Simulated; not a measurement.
Input

```yaml
crystal:
  lattice:
    - [0.0, 3.1173989066, 3.1173989066]
    - [3.1173989066, 0.0, 3.1173989066]
    - [3.1173989066, 3.1173989066, 0.0]
  atoms:
    - { symbol: Li, position: [0.125, 0.125, 0.125] }
    - { symbol: Li, position: [0.875, 0.875, 0.875] }
hamiltonian:
  xc: rpbe
  pseudopotentials:
    kind: paw
    paw:
      Li: "pseudopotentials/Li.paw"
basis:
  ecutwfc: 420
  fft_grid_basis: typed
kpoints:
  mp_grid: { grid: [10, 10, 10], shift: [0, 0, 0] }
magnetization:
  spin_polarized: false
scf:
  occupations: { method: fermi_dirac, width: 0.1 }
  lower_state_search: "off"
output:
  stress: true
  write_density: true
  write_potential: true
  elf: true
  volumetric_format: npy
```

and its output:

```
Engine: dft, aarch64-unknown-linux-gnu
Pseudopotentials: kind: paw
Pseudopotential: Li, paw, valence charge 3, recommended cutoff 420 eV (normal) 
Functional definition: RPBE
  parameter kappa = 0.804
  parameter beta = 0.06672455060314922
  exchange = rpbe_x(kappa = kappa, mu = beta*pi^2/3)
  correlation = pbe_c(beta = beta)
Crystal: 2 atoms, lattice volume = 60.591 Å³
Basis set: ecut = 420 eV, 1243 PW (Γ)
Bands: 7, of which v1, the nominal top of the filled ones, is band 3 counted from 1 (2 counted from 0)
Symmetry: 48 space group operations
Space group: Fd-3m (ITA 227), of the structure as read, at distance tolerance 3.9e-5 Å
k-points: 47 of 1000
Non-local potential: Li, projectors of the file, l = 0: 3, l = 1: 2, l = 2: 1
PAW form: soft (Blöchl's): semilocal exchange-correlation on the pseudo side does not see the compensation charge
PAW one-centre angular grid: Li, 110 points (default); XC on 64 Gauss nodes
Initial density: superposition of atomic densities (neutral atoms: chi_scale 0, normalization atom), corrected by the library's trained network
Initial wavefunctions: pseudopotential atomic-orbital guess
Functional: x = rpbe, c = pbe(β = 0.06672455060314922)
SCF iter   1: F=—  HF=-409.867005 eV  |F-HF|=—  |Δ(HF+E_count)|=         —  Δρ=2.05e-3  dr2=5.15e-3  ethr=1.77e-3  ⟨swp⟩=4.1  Hψ=2296  notcnv=0
SCF iter   2: F=—  HF=-409.867411 eV  |F-HF|=—  |Δ(HF+E_count)|=   4.06e-4  Δρ=1.43e-3  dr2=2.81e-3  ethr=8.58e-5  ⟨swp⟩=1.0  Hψ=705  notcnv=0
SCF iter   3: F=—  HF=-409.867584 eV  |F-HF|=—  |Δ(HF+E_count)|=   1.73e-4  Δρ=2.74e-4  dr2=1.25e-4  ethr=4.68e-5  ⟨swp⟩=1.1  Hψ=337  notcnv=0
SCF iter   4: F=—  HF=-409.867572 eV  |F-HF|=—  |Δ(HF+E_count)|=   1.22e-5  Δρ=2.64e-5  dr2=2.74e-7  ethr=2.09e-6  ⟨swp⟩=1.0  Hψ=329  notcnv=0
SCF iter   5: F=—  HF=-409.867573 eV  |F-HF|=—  |Δ(HF+E_count)|=   1.08e-6  Δρ=7.35e-7  dr2=4.87e-10  ethr=4.56e-9  ⟨swp⟩=2.3  Hψ=435  notcnv=0
SCF iter   6: F=-409.867573 eV  HF=-409.867573 eV  |F-HF|=6.25e-13  |Δ(HF+E_count)|=  4.22e-10  Δρ=8.36e-8  dr2=8.39e-12  ethr=8.11e-12  ⟨swp⟩=3.0  Hψ=1170  notcnv=0
SCF 1 converged in 6 iterations: F = -409.867573 eV  dr2 = 8.39e-12
SCF converged after 6 iterations
Free energy (F): -409.867573 eV
Harris-Foulkes:  -409.867573 eV  (|F-HF|=6.25e-13)
Internal energy: -409.835655 eV  (E = F + TS)
E sigma→0 (E₀):  -409.851614 eV
Entropy (-TS):   -0.031919 eV (-15.959 meV/atom)
Fermi energy:    0.039546 eV
--- Per-component energies (eV) ---
  E_band       = -193.999711
  E_kinetic    = 40.775963
  E_local      = -301.095128  (includes V_loc(G=0)·N_el)
  E_nonlocal   = -66.647525
  E_hartree    = 91.465522
  E_xc         = -19.210193
  E_vxc        = -24.490076  (∫ρ·V_xc dr)
  E_paw        = -43.154067  (= ΣΔE_a)
  E_vpaw       = -25.473980  (= ΣTr[D̂ρ^β])
  E_aug_tail   = 0.000019  (compensation charges beyond the density's cutoff)
  E_ewald      = -111.970245
  E_smearing   = -0.031919  (= −TS)
  E_closure    = 0.000000  (closes the sum)
  Σ components = -409.867573   (vs F -409.867573, Δ=0.00e0)
--- Stress (GPa, compression-positive) ---
       -0.458447       0.000000      -0.000000
        0.000000      -0.458447      -0.000000
        0.000000       0.000000      -0.458447
  P = ⅓ Tr σ = -0.4584 GPa (-4.584 kbar)
--- Band table (eV; the first three rows and the last of 47) ---
  k-point 0: bands = ["-47.9197", "-47.8772", "-3.0236", "5.1209", "5.1209", "5.1209", "6.1549"]
  k-point 1: bands = ["-47.9189", "-47.8780", "-2.9296", "4.1849", "4.8343", "4.8343", "6.5199"]
  k-point 2: bands = ["-47.9167", "-47.8801", "-2.6483", "2.8441", "4.4285", "4.4285", "6.9497"]
  k-point 46: bands = ["-47.8983", "-47.8983", "0.5772", "0.5772", "1.1650", "1.1650", "6.8160"]
```

Time and hardware: the RPBE equation of state behind this (2 atoms in its input) took 0.69 s on 2 threads of Arm Neoverse V2. The host was shared, so the time is rough. The program was a development build.
